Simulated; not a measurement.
All numbers below come from DFT PBE, scalar-relativistic, plane waves, PAW, and for the lanthanide a 4f-in-core norm-conserving potential. All cells share a 690 eV cutoff and Γ-centred k meshes spaced at most about 0.3 Å⁻¹ (about 0.25 or finer for metals, 2π included). No spin polarisation.

Temperature and zero-point effects are left out.

Two forms of TbHgB₄ were relaxed alike.

1.

```cif
data_structure
_symmetry_space_group_name_H-M 'P2/m'
_symmetry_Int_Tables_number 10
_cell_length_a 4.0597
_cell_length_b 3.2580
_cell_length_c 5.4027
_cell_angle_alpha 90.000
_cell_angle_beta 98.445
_cell_angle_gamma 90.000
_cell_volume 70.68
loop_
_atom_site_label
_atom_site_type_symbol
_atom_site_symmetry_multiplicity
_atom_site_Wyckoff_symbol
_atom_site_fract_x
_atom_site_fract_y
_atom_site_fract_z
_atom_site_occupancy
Tb1 Tb 1 h 0.50000 0.50000 0.50000 1
B1 B 2 m 0.01995 0.00000 0.66957 1
B2 B 2 n 0.97470 0.50000 0.15939 1
Hg1 Hg 1 d 0.50000 0.00000 0.00000 1
```

2.

```cif
data_structure
_symmetry_space_group_name_H-M 'Pmmm'
_symmetry_Int_Tables_number 47
_cell_length_a 3.2596
_cell_length_b 4.0094
_cell_length_c 5.4079
_cell_angle_alpha 90.000
_cell_angle_beta 90.000
_cell_angle_gamma 90.000
_cell_volume 70.68
loop_
_atom_site_label
_atom_site_type_symbol
_atom_site_symmetry_multiplicity
_atom_site_Wyckoff_symbol
_atom_site_fract_x
_atom_site_fract_y
_atom_site_fract_z
_atom_site_occupancy
Tb1 Tb 1 d 0.50000 0.00000 0.50000 1
B1 B 2 r 0.00000 0.50000 0.66759 1
B2 B 2 t 0.50000 0.50000 0.16170 1
Hg1 Hg 1 a 0.00000 0.00000 0.00000 1
```

Question: Which is lower in energy, and by how much?

Answer: Cell 1 is lower, by 14 meV/atom. Cell 1 has space group P2/m (No. 10), 11.8 Å³/atom and no gap on its mesh; cell 2 has space group Pmmm (No. 47), 11.8 Å³/atom and no gap. Counting B atoms around Hg and Tb (those within 1.25 times the shortest such distance or 1.15 times the sum of covalent radii; a plus sign parts nearer from farther groups; the shortest distance is added where it is long for a bond), cell 1 has Tb 12, Hg 6+6 and cell 2 has Tb 12, Hg 12 from 2.7 Å. Cell 1 and cell 2 both hold B–B nets. Even the lower one lies +0.06 eV/atom against the reference forms of the elements (uncorrected), so neither is stable at this level. In cell 1, around Tb lie 12 B at 2.60–2.85 Å and 4 Hg at 3.15 Å; around B on its first site lie 3 B at 1.82–1.87 Å, 1 Hg at 2.44 Å and 4 Tb at 2.72–2.80 Å; Hg has 6 B at 2.44–2.57 Å, 6 B at 2.91–2.96 Å and 4 Tb at 3.15 Å; 1 more site not described. In cell 2, around Tb lie 12 B at 2.71–2.74 Å and 4 Hg at 3.16 Å; B on its first site is surrounded by 3 B at 1.81–1.87 Å, 2 Hg at 2.69 Å and 4 Tb at 2.74 Å; Hg is surrounded by 12 B at 2.69–2.73 Å and 4 Tb at 3.16 Å; 1 more site not described. Origin: cell 1, invented, then shaken at random and relaxed again; cell 2, invented. The lowest form computed isn't among them: it has space group Immm (No. 71), 12.0 Å³/atom and lies 58 meV/atom below the best shown.

For metals, differences of a few meV/atom aren't resolved. These runs have no spin–orbit coupling, which can matter for Hg. Cells relaxed within their symmetry can be saddle points. Some structure types and database cells were kept out of the candidates from the start, so a known form may be missing.

The lanthanide is trivalent by construction, without f bands, f moments or other valences.
